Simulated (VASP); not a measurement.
# TePt (P1) in VASP: convergence with ENCUT

Aim: find how far ENCUT must go before the results for TePt settle, at PBE. This setting moves, with any that are tied to it; all else stays.

Program: VASP 6.6.1. These are calculated values, not measurements. Logs are shortened: lines on timing, memory, paths and dates and some standing lists are left out, and cuts for length are marked.

## Step 1: The cell of the first run

The typed cell holds 2 atoms: a = 4.063 Å, b = 4.063 Å, c = 4.063 Å, α = 60.00°, β = 60.00°, γ = 60.00°.

The cell was built by a generator and needn't be a form met in nature.

The cell isn't the ideal one: atoms moved at random, drawn with an rms of 0.02 Å.

## Step 2: With ENCUT 200 eV

File INCAR:

```
SYSTEM = TePt
PREC = Accurate
ENCUT = 200
EDIFF = 1E-6
ISMEAR = 0
SIGMA = 0.02
LREAL = .FALSE.
LASPH = .TRUE.
NELM = 100
ALGO = Normal
ISIF = 2
LWAVE = .FALSE.
LCHARG = .FALSE.
GGA = PE
```

File KPOINTS:

```
regular mesh
0
G
  6 6 6
  0 0 0
```

File POSCAR:

```
TePt
1.0
    0.0000000000      2.8730281600      2.8730281600
    2.8730281600      0.0000000000      2.8730281600
    2.8730281600      2.8730281600      0.0000000000
Te Pt
1 1
Direct
    0.7535580000      0.7458960000      0.7513710000
    0.0032420000     -0.0005540000     -0.0005300000
```

Potentials or basis: VASP PAW PBE potentials, release 64 (Te, Pt).

Command:

```bash
$ cat potpaw_PBE.64/Te/POTCAR potpaw_PBE.64/Pt/POTCAR > POTCAR
$ mpirun -np 1 vasp_std > vasp.out
```

OUTCAR:

```text
SYSTEM = TePt
   PREC = Accurate
   ENCUT = 200
   EDIFF = 1E-6
   ISMEAR = 0
   LREAL = .FALSE.
   LASPH = .TRUE.
   NELM = 100
   ISIF = 2
   GGA = PE

 Found    112 irreducible k-points:

 Following reciprocal coordinates:
            Coordinates               Weight
  0.000000  0.000000  0.000000      1.000000
  0.166667  0.000000  0.000000      2.000000
  0.000000  0.166667  0.000000      2.000000
  0.000000  0.000000  0.166667      2.000000
  0.166667  0.166667  0.166667      2.000000
  0.333333  0.000000  0.000000      2.000000
   k-points           NKPTS =    112   k-points in BZ     NKDIM =    112   number of bands    NBANDS=     12
   number of dos      NEDOS =    301   number of ions     NIONS =      2
   total plane-waves  NPLWV =   8000
   dimension x,y,z NGX =    20 NGY =   20 NGZ =   20
   dimension x,y,z NGXF=    40 NGYF=   40 NGZF=   40
   ions per type =               1   1
   NGX,Y,Z   is equivalent  to a cutoff of   8.18,  8.18,  8.18 a.u.
   NGXF,Y,Z  is equivalent  to a cutoff of  16.37, 16.37, 16.37 a.u.
 SYSTEM =  TePt
   PREC   = accura    normal or accurate (medium, high low for compatibility)
   ISTART =      0    job   : 0-new  1-cont  2-samecut
   ICHARG =      2    charge: 1-file 2-atom 10-const
   ISPIN  =      1    spin polarized calculation?
   LNONCOLLINEAR =      F non collinear calculations
   LSORBIT =      F    spin-orbit coupling
   LASPH  =      T    aspherical Exc in radial PAW
   ENCUT  =  200.0 eV  14.70 Ry    3.83 a.u.   4.69  4.69  4.69*2*pi/ulx,y,z
   NELM   =    100;   NELMIN=  2; NELMDL= -5     # of ELM steps
   EDIFF  = 0.1E-05   stopping-criterion for ELM
   LREAL  =      F    real-space projection
   EDIFFG = 0.1E-04   stopping-criterion for IOM
   NSW    =      0    number of steps for IOM
   IBRION =     -1    ionic relax: 0-MD 1-quasi-New 2-CG
   NFREE  =      0    steps in history (QN), initial steepest desc. (CG)
   ISIF   =      2    stress and relaxation
   ISYM   =      2    0-nonsym 1-usesym 2-fastsym
   POTIM  = 0.5000    time-step for ionic-motion
   TEBEG  =    0.0;   TEEND  =   0.0 temperature during run
   PSTRESS=    0.0 pullay stress
   NELECT =      16.0000    total number of electrons
   NUPDOWN=      -1.0000    fix difference up-down
   EMIN   =  10.00;   EMAX   =-10.00  energy-range for DOS
   EFERMI =   0.00;   METHOD = LEGACY
   ISMEAR =     0;   SIGMA  =   0.02  broadening in eV -4-tet -1-fermi 0-gaus
   EFERMI_NEDOS =   21; number of points for ismear=-14 and -15
   IALGO  =     38    algorithm
   IMIX   =      4    mixing-type and parameters
     AMIX     =   0.40;   BMIX     =  1.00
     AMIX_MAG =   1.60;   BMIX_MAG =  1.00
  volume/ion in A,a.u.               =      23.71       160.04
  Fermi-wavevector in a.u.,A,eV,Ry     =   1.139633  2.153594 17.670743  1.298763
  Thomas-Fermi vector in A             =   2.276336
   LORBIT       =      0    0 simple, 1 ext, 2 COOP (PROOUT), +10 PAW based schemes
   GGA     = PE    functional components
   LHFCALC =     F    Hartree Fock is set to
   AEXX    =    0.0000 exact exchange contribution
   IVDW    =     0    specifies the selected vdW correction
   LEPSILON=     F    determine dielectric tensor
   LRPA    =     F    only Hartree local field effects (RPA)
 non-spin polarized calculation
 Gauss-broadening in eV      SIGMA  =   0.02
  energy-cutoff  :      200.00
  volume of cell :       47.43
 maximum number of plane-waves:       310
   NGX =  9   NGY =  9   NGZ =  9

 number of electron      15.9999987 magnetization

 Free energy of the ion-electron system (eV)
  ---------------------------------------------------
  ext. energy  EPLUGINS =         0.00000000
  ---------------------------------------------------
  free energy    TOTEN  =        -9.06969516 eV

  energy without entropy =       -9.06907549  energy(sigma->0) =       -9.06938533

 E-fermi :   7.9593     XC(G=0): -10.4872

 val. band max:        7.9505010600   @ k =   0.5000   0.5000   0.3333
 cond. band min:       8.2796201732   @ k =   0.3333   0.1667   0.5000
 fundamental gap:      0.3291191132
 Fermi energy:         7.9593137509

 k-point     1 :       0.0000    0.0000    0.0000
  band No.  band energies     occupation
      1      -5.7284      2.00000
      2       2.2378      2.00000
      3       2.2695      2.00000
      4       2.2788      2.00000
      5       4.5735      2.00000
      6       4.5736      2.00000
      7      10.4542      0.00000
      8      11.2403      0.00000
      9      11.2527      0.00000
     10      11.2926      0.00000
     11      13.8122      0.00000
     12      13.8162      0.00000

 k-point     2 :       0.1667    0.0000    0.0000
  band No.  band energies     occupation
      1      -5.4816      2.00000
      2       2.0502      2.00000
      3       2.3510      2.00000
      4       2.3782      2.00000
      5       4.5242      2.00000
      6       4.5284      2.00000
      7       8.7232      0.00000
      8      10.5989      0.00000
      9      10.6020      0.00000
     10      11.3856      0.00000
     11      14.1330      0.00000
     12      14.4190      0.00000

 k-point     3 :       0.0000    0.1667    0.0000
  band No.  band energies     occupation
      1      -5.4797      2.00000
      2       2.0259      2.00000
      3       2.3783      2.00000
      4       2.3858      2.00000
      5       4.5223      2.00000
      6       4.5235      2.00000
      7       8.7193      0.00000
      8      10.5814      0.00000
      9      10.5832      0.00000
     10      11.3859      0.00000
     11      14.1631      0.00000
     12      14.4322      0.00000

 k-point     4 :       0.0000    0.0000    0.1667
  band No.  band energies     occupation
      1      -5.4823      2.00000
      2       2.0604      2.00000
      3       2.3458      2.00000
      4       2.3691      2.00000
      5       4.5260      2.00000
      6       4.5294      2.00000
      7       8.7242      0.00000
      8      10.6074      0.00000
      9      10.6103      0.00000
     10      11.3839      0.00000
     11      14.1218      0.00000
     12      14.4207      0.00000

 k-point     5 :       0.1667    0.1667    0.1667
  band No.  band energies     occupation
      1      -5.4821      2.00000
      2       2.0567      2.00000
      3       2.3473      2.00000
      4       2.3728      2.00000
      5       4.5253      2.00000
      6       4.5291      2.00000
      7       8.7239      0.00000
      8      10.6039      0.00000
      9      10.6076      0.00000
     10      11.3846      0.00000
     11      14.1257      0.00000
     12      14.4205      0.00000

 k-point     6 :       0.3333    0.0000    0.0000
  band No.  band energies     occupation
      1      -4.9195      2.00000
      2       1.7431      2.00000
      3       2.5392      2.00000
      4       2.5475      2.00000
      5       4.5774      2.00000
      6       4.5945      2.00000
      7       6.1149      2.00000
      8       9.4935      0.00000
      9       9.5270      0.00000
     10      11.3854      0.00000
     11      15.0766      0.00000
     12      15.1375      0.00000

 [... further k-points ...]

------------------------ aborting loop because EDIFF is reached ----------------------------------------

  FORCE on cell =-STRESS in cart. coord.  units (eV):
  Direction    XX          YY          ZZ          XY          YZ          ZX
  --------------------------------------------------------------------------------------
  -------------------------------------------------------------------------------------
  Total        2.8813178      2.8749500      2.8592647     -0.2069745     -0.1038502      0.1413358
  in kB       97.3312053     97.1160986     96.5862484     -6.9916199     -3.5080715      4.7743390
  external PRESSURE =      97.0111841 kB  Pullay stress =       0.0000000 kB

 VOLUME and BASIS-vectors are now :
 -----------------------------------------------------------------------------
  energy-cutoff  :      200.00
  volume of cell :       47.43
      direct lattice vectors                 reciprocal lattice vectors
     0.000000000  2.873028160  2.873028160    -0.174032405  0.174032405  0.174032405
     2.873028160  0.000000000  2.873028160     0.174032405 -0.174032405  0.174032405
     2.873028160  2.873028160  0.000000000     0.174032405  0.174032405 -0.174032405

 POSITION                                       TOTAL-FORCE (eV/Angst)
 -----------------------------------------------------------------------------------
      4.30169      4.32370      4.30797         0.065354     -0.084700      0.119216
      5.74294      2.88082      2.88075        -0.065354      0.084700     -0.119216
 -----------------------------------------------------------------------------------
    total drift:                               -0.000151      0.000321      0.000127

  FREE ENERGIE OF THE ION-ELECTRON SYSTEM (eV)
  ---------------------------------------------------
  free  energy   TOTEN  =        -9.0696951624 eV

  energy  without entropy=       -9.0690754917  energy(sigma->0) =       -9.06938533
```

It took 14 s on 1 thread of Intel Xeon Platinum 8488C (Sapphire Rapids), shared host; peak memory 0.13 GiB.

Results:

| Quantity | Value |
| --- | --- |
| Free energy | -9.0697 eV |
| Largest force | 0.160 eV/Å |
| Band gap on the k mesh | none (metal or under the smearing width) |

## Step 3: With ENCUT 250 eV

INCAR, as its differences from that of step 2:

```diff
@@ -2,3 +2,3 @@
 PREC = Accurate
-ENCUT = 200
+ENCUT = 250
 EDIFF = 1E-6
```

KPOINTS is that of step 2.

POSCAR is that of step 2.

Potentials or basis: VASP PAW PBE potentials, release 64 (Te, Pt).

Command:

```bash
$ cat potpaw_PBE.64/Te/POTCAR potpaw_PBE.64/Pt/POTCAR > POTCAR
$ mpirun -np 1 vasp_std > vasp.out
```

It took 16 s on 1 thread of Intel Xeon Platinum 8488C (Sapphire Rapids), shared host; peak memory 0.15 GiB.

What came out:

- Free energy: -9.1138 eV
- Largest force: 0.156 eV/Å
- Band gap on the k mesh: none (metal or under the smearing width)

## Step 4: With ENCUT 300 eV

INCAR, as its differences from that of step 3:

```diff
@@ -2,3 +2,3 @@
 PREC = Accurate
-ENCUT = 250
+ENCUT = 300
 EDIFF = 1E-6
```

KPOINTS is that of step 3.

POSCAR is that of step 3.

Command:

```bash
$ cat potpaw_PBE.64/Te/POTCAR potpaw_PBE.64/Pt/POTCAR > POTCAR
$ mpirun -np 1 vasp_std > vasp.out
```

It took 16 s on 1 thread of Intel Xeon Platinum 8488C (Sapphire Rapids), shared host; peak memory 0.15 GiB.

What came out:

```
Free energy            : -9.1130 eV
Pressure               : 17.6 GPa
Largest force          : 0.156 eV/Å
Band gap on the k mesh : none (metal or under the smearing width)
```

## Step 5: With ENCUT 350 eV

INCAR, as its differences from that of step 4:

```diff
@@ -2,3 +2,3 @@
 PREC = Accurate
-ENCUT = 300
+ENCUT = 350
 EDIFF = 1E-6
```

KPOINTS is that of step 4.

POSCAR is that of step 4.

Command:

```bash
$ cat potpaw_PBE.64/Te/POTCAR potpaw_PBE.64/Pt/POTCAR > POTCAR
$ mpirun -np 1 vasp_std > vasp.out
```

Run time: 36 s. Hardware: 1 thread of Intel Xeon Platinum 8488C (Sapphire Rapids), shared host; peak memory 0.18 GiB.

Results:

* Free energy: -9.1075 eV
* Pressure: 17.6 GPa
* Largest force: 0.156 eV/Å
* Band gap on the k mesh: none (metal or under the smearing width)

## Step 6: With ENCUT 400 eV

INCAR, as its differences from that of step 5:

```diff
@@ -2,3 +2,3 @@
 PREC = Accurate
-ENCUT = 350
+ENCUT = 400
 EDIFF = 1E-6
```

KPOINTS is that of step 5.

POSCAR is that of step 5.

Potentials or basis: VASP PAW PBE potentials, release 64 (Te, Pt).

Command:

```bash
$ cat potpaw_PBE.64/Te/POTCAR potpaw_PBE.64/Pt/POTCAR > POTCAR
$ mpirun -np 1 vasp_std > vasp.out
```

Wall time 32 s (1 thread of Intel Xeon Platinum 8488C (Sapphire Rapids), shared host); peak memory 0.19 GiB.

Results:

```yaml
Free_energy: -9.1075 eV
Pressure: 17.8 GPa
Largest_force: 0.156 eV/Å
Band_gap_on_the_k_mesh: none (metal or under the smearing width)
```

## Step 7: With ENCUT 450 eV

INCAR, as its differences from that of step 6:

```diff
@@ -2,3 +2,3 @@
 PREC = Accurate
-ENCUT = 400
+ENCUT = 450
 EDIFF = 1E-6
```

KPOINTS is that of step 6.

POSCAR is that of step 6.

Command:

```bash
$ cat potpaw_PBE.64/Te/POTCAR potpaw_PBE.64/Pt/POTCAR > POTCAR
$ mpirun -np 1 vasp_std > vasp.out
```

Run time: 25 s. Hardware: 1 thread of Intel Xeon Platinum 8488C (Sapphire Rapids), shared host; peak memory 0.2 GiB.

Results:

```yaml
Free_energy: -9.1078 eV
Pressure: 17.9 GPa
Largest_force: 0.156 eV/Å
Band_gap_on_the_k_mesh: none (metal or under the smearing width)
```

## Step 8: With ENCUT 500 eV

INCAR, as its differences from that of step 7:

```diff
@@ -2,3 +2,3 @@
 PREC = Accurate
-ENCUT = 450
+ENCUT = 500
 EDIFF = 1E-6
```

KPOINTS is that of step 7.

POSCAR is that of step 7.

Command:

```bash
$ cat potpaw_PBE.64/Te/POTCAR potpaw_PBE.64/Pt/POTCAR > POTCAR
$ mpirun -np 1 vasp_std > vasp.out
```

Wall time 45 s (1 thread of Intel Xeon Platinum 8488C (Sapphire Rapids), shared host); peak memory 0.22 GiB.

What came out:

* Free energy: -9.1077 eV
* Pressure: 17.8 GPa
* Largest force: 0.156 eV/Å
* Band gap on the k mesh: none (metal or under the smearing width)

## Step 9: With ENCUT 600 eV

INCAR, as its differences from that of step 8:

```diff
@@ -2,3 +2,3 @@
 PREC = Accurate
-ENCUT = 500
+ENCUT = 600
 EDIFF = 1E-6
```

KPOINTS is that of step 8.

POSCAR is that of step 8.

Potentials or basis: VASP PAW PBE potentials, release 64 (Te, Pt).

Command:

```bash
$ cat potpaw_PBE.64/Te/POTCAR potpaw_PBE.64/Pt/POTCAR > POTCAR
$ mpirun -np 1 vasp_std > vasp.out
```

Wall time 49 s (1 thread of Intel Xeon Platinum 8488C (Sapphire Rapids), shared host); peak memory 0.24 GiB.

What came out:

```
Free energy            : -9.1079 eV
Pressure               : 17.9 GPa
Largest force          : 0.156 eV/Å
Band gap on the k mesh : none (metal or under the smearing width)
```

## Step 10: With ENCUT 800 eV

INCAR, as its differences from that of step 9:

```diff
@@ -2,3 +2,3 @@
 PREC = Accurate
-ENCUT = 600
+ENCUT = 800
 EDIFF = 1E-6
```

KPOINTS is that of step 9.

POSCAR is that of step 9.

Command:

```bash
$ cat potpaw_PBE.64/Te/POTCAR potpaw_PBE.64/Pt/POTCAR > POTCAR
$ mpirun -np 1 vasp_std > vasp.out
```

Wall time 86 s (1 thread of Intel Xeon Platinum 8488C (Sapphire Rapids), shared host); peak memory 0.34 GiB.

Results (log left out):

| Property | Result |
| --- | --- |
| Free energy | -9.1078 eV |
| Pressure | 17.9 GPa |
| Largest force | 0.156 eV/Å |
| Band gap on the k mesh | none (metal or under the smearing width) |

## Step 11: Summary

```tsv
ENCUT	energy less the tightest run, at zero smearing (meV/atom)	largest force (eV/Å)	SCF cycles	CPU time (s)	peak memory (GiB)
200 eV	19.06	0.160	13	14	0.13
250 eV	-2.98	0.156	13	15	0.15
300 eV	-2.61	0.156	13	15	0.15
350 eV	0.14	0.156	13	30	0.18
400 eV	0.17	0.156	13	28	0.19
450 eV	0.02	0.156	11	23	0.2
500 eV	0.02	0.156	13	42	0.22
600 eV	-0.06	0.156	11	45	0.24
800 eV	0.00	0.156	11	79	0.34
```

Against the tightest run, the energy stays within 1 meV/atom from 350 eV on; the largest force stays within 0.005 eV/Å from 200 eV on. The tightest run that finished is the yardstick and may itself not be fully converged.
